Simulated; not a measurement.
All numbers below come from DFT PBE, scalar-relativistic, plane waves, PAW. All cells share a 420 eV cutoff and Γ-centred k meshes spaced about 0.3 Å⁻¹ or finer (0.25 for metals, 2π included). No spin polarisation.

All energies are static (0 K, no zero-point motion).

Compare these two cells of Ti2SnTe2, each relaxed at this level.

A.

```
CELL_PARAMETERS angstrom
3.86026 0.00000 0.00000
-1.93013 3.34309 0.00000
0.00000 0.00000 20.86387
ATOMIC_POSITIONS crystal
Ti 0.66667 0.33333 0.83428
Ti 0.66667 0.33333 0.66572
Ti 0.33333 0.66667 0.16572
Ti 0.33333 0.66667 0.33428
Sn 0.00000 0.00000 0.75000
Sn 0.00000 0.00000 0.25000
Te 0.33333 0.66667 0.91166
Te 0.33333 0.66667 0.58834
Te 0.66667 0.33333 0.08833
Te 0.66667 0.33333 0.41167
```

B.

```
CELL_PARAMETERS angstrom
3.88440 0.00000 0.00000
-1.94220 3.36399 0.00000
0.00000 0.00000 10.56529
ATOMIC_POSITIONS crystal
Ti 0.00000 0.00000 0.16476
Ti 0.00000 0.00000 0.83524
Sn 0.66667 0.33333 0.00000
Te 0.33333 0.66667 0.31561
Te 0.33333 0.66667 0.68439
```

Task: Which form is favoured at zero pressure, and by what margin per atom?

Result: They are level within the accuracy (under 1 meV/atom apart). A has space group P6_3/mmc (No. 194), 26.9 Å³/atom and no gap on its mesh; B has space group P-6m2 (No. 187), 27.6 Å³/atom and no gap. In A, Ti is surrounded by 3 Te at 2.75 Å and 3 Sn at 2.84 Å; Sn has 6 Ti at 2.84 Å; Te has 3 Ti at 2.75 Å. In B, Ti is surrounded by 3 Te at 2.75 Å and 3 Sn at 2.84 Å; Sn has 6 Ti at 2.84 Å; Te has 3 Ti at 2.75 Å. Both come from trial cells of a structure search.

The k mesh leaves some 4 meV/atom of noise in the energy of each metallic cell. Weakly bound directions are ill-defined at this level, which has no dispersion term (P6_3/mmc, P-6m2), and this can change margins and order among such cells. These runs have no spin–orbit coupling, which can matter for Te. Trial moments fell under 0.15 μB along the way in P6_3/mmc and P-6m2; another start might hold them. With atoms moved at random, B ended within 5 meV/atom of its own energy, in a cell of lower symmetry. Other cells relaxed within their symmetry can be saddle points.

Wall-clock times, where recorded: PBE single point (2 runs, 5 to 10 atoms), 36 to 49 s each on one thread; PBE cell relaxation (2 runs, 5 to 10 atoms), 4.1 to 6 min each on one thread; PBE phonon run, 11 min on 3 threads. They ran on Arm Neoverse V1. Launch command of the longest: `dft run input.yaml --threads 3 --pin off --max-ram 7680MiB --backend cpu --events-out ev --progress --plain --runs-dir out`. The times give a sense of scale, and aren't a controlled comparison. The hosts were shared with other jobs. The program was a development build.
